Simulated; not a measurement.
# SrCu2As2: the cost of one run

All numbers are computed with an electronic-structure code, driven from Python. The levels of theory stand in the script.

## (1) The system

Symmetry: I4/mmm, No. 139, tetragonal system. The conventional cell has a = 4.186 Å, b = 4.186 Å, c = 10.822 Å, α = 90.00°, β = 90.00°, γ = 90.00°. Around Sr (site symmetry 4/mmm) lie 8 As at 3.28 Å and 8 Cu at 3.42 Å. Cu (site symmetry -4m2) has 4 As at 2.46 Å as nearest neighbours. As (site symmetry 4mm) has 4 Cu at 2.46 Å and 1 As at 2.81 Å and 4 Sr at 3.28 Å as nearest neighbours.

The script reads POSCAR_srcu2as2:

```text
SrCu2As2
1.0
  -2.09277105    2.09277105    5.41093019
   2.09277105   -2.09277105    5.41093019
   2.09277105    2.09277105   -5.41093019
Sr Cu As
1 2 2
Direct
   0.00000000    0.00000000    0.00000000
   0.25000000    0.75000000    0.50000000
   0.75000000    0.25000000    0.50000000
   0.62973143    0.62973143    0.00000000
   0.37026857    0.37026857    0.00000000
```

## (2) The script

The input, srcu2as2.py:

```python
"""Relaxed cell of SrCu2As2 under several functionals."""

import warnings

import dft as az
from ase.io import read
import numpy as np

def edges_and_angles(cell):
    cell = np.asarray(cell)
    a, b, c = np.linalg.norm(cell, axis=1)
    cosines = cell[1] @ cell[2] / (b * c), cell[0] @ cell[2] / (a * c), cell[0] @ cell[1] / (a * b)
    return (a, b, c, *np.degrees(np.arccos(cosines)))

warnings.simplefilter("ignore", az.DeckWarning)

atoms = read("POSCAR_srcu2as2", format="vasp")
system = az.Crystal.from_ase(atoms)

calc = (
    system.calculation()
    .scf(tolerance=1e-07)
    .kpoints(9)
    .occupations(az.OccupationsMethod.COLD, width=50 * az.meV)
    .relax(cell=True, max_steps=40)
)

levels = [("pbesol", "d3bj"), ("lda", "none"), ("pbesol", "none")]
print("level            a       b       c    alpha   beta  gamma  V/atom  steps")
for name, dispersion in levels:
    seen = []
    run = calc.functional(name, dispersion=dispersion).session().plan()
    result = run.execute(on_event=lambda e: seen.append(e) if e["event"] == "relax_step" else None)
    cell = result.lattice.cell_ang
    label = name if dispersion == "none" else f"{name}+{dispersion}"
    print("{:13s} {:7.4f} {:7.4f} {:7.4f} {:6.2f} {:6.2f} {:6.2f}".format(label, *edges_and_angles(cell)), f"{abs(np.linalg.det(cell)) / len(result.lattice.sites):7.3f} {len(seen):5d}")
```

## (3) What the engine is handed

The engine receives this input (first run):

```yaml
crystal:
  lattice:
    - [-2.09277105, 2.09277105, 5.41093019]
    - [2.09277105, -2.09277105, 5.41093019]
    - [2.09277105, 2.09277105, -5.41093019]
  atoms:
    - { symbol: Sr, position: [0.0, 0.0, 0.0] }
    - { symbol: Cu, position: [0.25, 0.75, 0.5] }
    - { symbol: Cu, position: [0.7500000000000001, 0.24999999999999994, 0.5] }
    - { symbol: As, position: [0.62973143, 0.62973143, 0.0] }
    - { symbol: As, position: [0.37026857, 0.37026857, 0.0] }
kpoints:
  mp_grid:
    grid: [9, 9, 9]
hamiltonian:
  xc: pbesol
  dispersion: d3bj
scf:
  convergence:
    dr2_threshold: 1.0e-07
  occupations:
    method: cold
    width: 0.05
relax:
  max_steps: 40
  cell: {}
```

## (4) The run

On the command line:

```
> python srcu2as2.py
```

**Question.** How long does this script take on 1 thread of Arm Neoverse V2, shared host, and how much memory does it need?

About 4.8 min, with a peak of 0.68 GiB.
